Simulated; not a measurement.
What strain does to Li₂IF (ordering on rocksalt)

Li₂IF, ordered on the rocksalt lattice (P4/mmm) with 4 atoms a cell, relaxed with r2SCAN. The symmetry is P4/mmm (No. 123, tetragonal); a = 3.888 Å, c = 5.178 Å in the conventional setting, 19.57 Å³ an atom. Around F lie 6 Li at 2.59–2.75 Å; around Li lie 2 F at 2.59 Å and 4 I at 2.75 Å; around I lie 6 Li at 2.59–2.75 Å; around Li lie 2 I at 2.59 Å and 4 F at 2.75 Å.

The axes x, y and z are those of this cell:
```xyz
4
Lattice="3.8884 0.0000 0.0000 0.0000 3.8884 0.0000 0.0000 0.0000 5.1775" Properties=species:S:1:pos:R:3 pbc="T T T"
F     0.0000    0.0000    0.0000
Li    0.0000    0.0000    2.5888
I     1.9442    1.9442    2.5888
Li    1.9442    1.9442    0.0000
```

Unstrained: With PBE the gap is 4.247 eV and direct, at R. The r2SCAN gap is direct at R: 4.811 eV. The HSE06 gap is direct at R: 5.278 eV. Meshes: PBE 6×6×6, r2SCAN 6×6×6, HSE06 4×4×4. Strains are changes of length per length. After each strain the atoms were relaxed again with r2SCAN within the symmetry that the strain leaves, so tilts or polar shifts that break it weren't tested; points keep the names that they have in the unstrained zone. Values at 0 K without nuclear motion; spin polarisation is off, and the phase may be a hypothetical one.

Changes of the least gap in eV (an overlap counts as a negative gap):
```
                           strain  volume change (%)  space group     PBE  r2SCAN   HSE06  energy rise, r2SCAN (meV/atom)
isotropic -4.31 % on every length              -12.4       P4/mmm  -0.370  -0.373  -0.375                            32.8
         uniaxial +4.86 % along z               +4.9       P4/mmm  -0.005  -0.006  -0.013                             7.7
```

Isotropic -4.31 % on every length. HSE06: the gap goes from 5.278 to 4.903 eV (-0.375 eV). Stress change with r2SCAN, compression positive: xx +4.64, yy +4.64, zz +5.36 GPa. For HSE06, dE_g/d ln V = 2.8 eV over this step.

Uniaxial +4.86 % along z, other directions held. HSE06: the gap goes from 5.278 to 5.265 eV (-0.013 eV). Stress change with r2SCAN, compression positive: xx -0.64, yy -0.64, zz -2.29 GPa.

Spin-orbit coupling is left out, which matters wherever the heavy atoms make up the band edges.

The meshes of the hybrids are coarse, so their gaps aren't converged to the digits shown.

Wall time of the runs with 4 atoms in the input: PBE single point (2 runs), 2.1 to 2.5 s each on 4 threads; PBE band structure, 3.5 s on 2 threads; r2SCAN single point (3 runs), 5.2 to 5.5 s each on 2 to 4 threads; r2SCAN relaxation, 12 s on 2 threads; PBE relaxation, 29 s on 2 threads; HSE06 single point (3 runs), 37 to 47 s each on 2 to 4 threads. They ran on Arm Neoverse N1 or Arm Neoverse V2. Launch command of the longest: `dft run input.yaml --threads 4 --pin off --max-ram 3686MiB --backend cpu --events-out ev --progress --plain --runs-dir out`. This isn't a like-for-like benchmark. The hosts were shared, and the program was a development build.
